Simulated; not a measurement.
Free-standing sheet of EuGe₂, relaxed with PBE+U+D3(BJ):

```
CELL_PARAMETERS angstrom
4.05393 0.00000 0.00000
-2.02697 3.51081 0.00000
0.00000 0.00000 30.00000
ATOMIC_POSITIONS crystal
Eu 0.00000 0.00000 0.57792
Ge 0.33333 0.66667 0.51116
Ge 0.66667 0.33333 0.47759
```

All runs: unnamed code, plane waves and PAW. First level: PBE+U+D3(BJ), scalar-relativistic. Plane waves to 420 eV, a k mesh through Γ of 12×12×1 on the computed 3-atom cell and Gaussian smearing (0.02 eV); U_eff Eu 6.00 eV on the f shells (Löwdin-orthogonalised atomic orbitals); collinear spin with starting moments 7.6 0.0 0.0 μB. No periodic images along c.

For this level, the band gap on the sampled k points is 0.22 eV and the least direct gap is 0.26 eV. The ionisation potential from the Kohn-Sham band edge is 2.88 eV (top face), 4.78 eV (bottom face), the electron affinity from the Kohn-Sham band edge is 2.66 eV (top face), 4.57 eV (bottom face) and the nature of the gap is between opposite spins; within one spin it is 0.37 eV (up) and 0.50 eV (down) at most. The moment is 7.00 μB per cell.

Task: What does PBE+U+D3(BJ) with spin-orbit coupling give at the same atoms (12×12×1 mesh, 420 eV, moments along c)?

Result: Band gap on the sampled k points 0.22 eV; least direct gap 0.26 eV; ionisation potential from the Kohn-Sham band edge 2.91 eV (top face), 4.81 eV (bottom face); electron affinity from the Kohn-Sham band edge 2.69 eV (top face), 4.59 eV (bottom face).

The easy axis wasn't searched, and levels with spin-orbit coupling depend on the moments' direction.

The sheet is a generated trial structure of the MX2ene type, which may not exist. Gaps are read on the k points sampled, so a band crossing between them can be missed.

Wall times with 3 atoms in the input: PBE+U+D3(BJ) single point, 48 s; PBE+U+D3(BJ) single point with spin-orbit coupling, 3.1 min. They ran on 4 threads of Intel Xeon 6975P-C (Granite Rapids). Launch command: `dft run input.yaml --threads 4 --pin off --max-ram 10240MiB --backend cpu --events-out ev --progress --plain --runs-dir out`. The times give a sense of scale, and aren't a controlled comparison. The hosts were shared, and the program was a development build.
